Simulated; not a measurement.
Computed with DFT PBE, scalar-relativistic, plane waves, PAW. All cells share a 420 eV cutoff and Γ-centred k meshes spaced at most about 0.3 Å⁻¹ (about 0.25 or finer for metals, 2π included). No spin polarisation.

All energies are static (0 K, no zero-point motion).

Two forms of Si3Cl2 were relaxed alike.

A.

```
Si Cl
1.0
     4.60892   -8.24399    0.00000
     4.60892    8.24399    0.00000
     0.00000    0.00000    5.64990
Si Cl
6 4
Direct
  0.28180 0.37947 0.85814
  0.71820 0.62053 0.35814
  0.62053 0.71820 0.64186
  0.37947 0.28180 0.14186
  0.56030 0.56030 0.00000
  0.43970 0.43970 0.50000
  0.06479 0.38403 0.82380
  0.93521 0.61597 0.32380
  0.61597 0.93521 0.67620
  0.38403 0.06479 0.17620
```

B.

```
Si Cl
1.0
     8.24474    0.00000    0.00000
     0.00000    3.73972    0.00000
    -3.69887    0.00000    9.36271
Si Cl
6 4
Direct
  0.90795 0.75000 0.78413
  0.09205 0.25000 0.21587
  0.06887 0.75000 0.37467
  0.93113 0.25000 0.62533
  0.83636 0.75000 0.46151
  0.16364 0.25000 0.53849
  0.57628 0.75000 0.32722
  0.42372 0.25000 0.67278
  0.16650 0.75000 0.93867
  0.83350 0.25000 0.06133
```

Question: Which form is favoured at zero pressure, and by what margin per atom?

Answer: B is lower, by 63 meV/atom. A has space group C222_1 (No. 20), 42.9 Å³/atom and a gap of 1.40 eV on its mesh; B has space group P2_1/m (No. 11), 28.9 Å³/atom and no gap. Counting Cl atoms around Si (those within 1.25 times the shortest such distance or 1.15 times the sum of covalent radii; a plus sign parts nearer from farther groups; the shortest distance is added where it is long for a bond; a slash parts the counts of unlike sites), A has Si 1/2+2 from 3.8 Å and B has Si 1/5+1 from 3.6 Å. A and B both hold Si–Si chains. In A, Si on a site of symmetry 1 is surrounded by 1 Cl at 2.08 Å and 3 Si at 2.27–2.40 Å; Si on a site of symmetry 2 is surrounded by 4 Si at 2.40 Å; Cl has 1 Si at 2.08 Å. In B, Si on its first site is surrounded by 1 Cl at 2.13 Å and 2 Si at 2.51 Å; Si on its second site has 5 Si at 2.38–2.51 Å; around Cl on its first site lies 1 Si at 2.07 Å; 2 more sites not described. Both come from invented guesses. The lowest form computed isn't among them: it has space group P-42_1m (No. 113), 19.7 Å³/atom and lies 31 meV/atom below the best shown.

No dispersion correction is applied, so the spacing and binding between layers, chains or molecules are poorly described (C222_1, P2_1/m), and this can change margins and order among such cells. Kohn–Sham gaps at this level usually fall short of measured ones. Cells relaxed within their symmetry can be saddle points. Some types were kept out of the candidates beforehand, so the set may lack a known form.
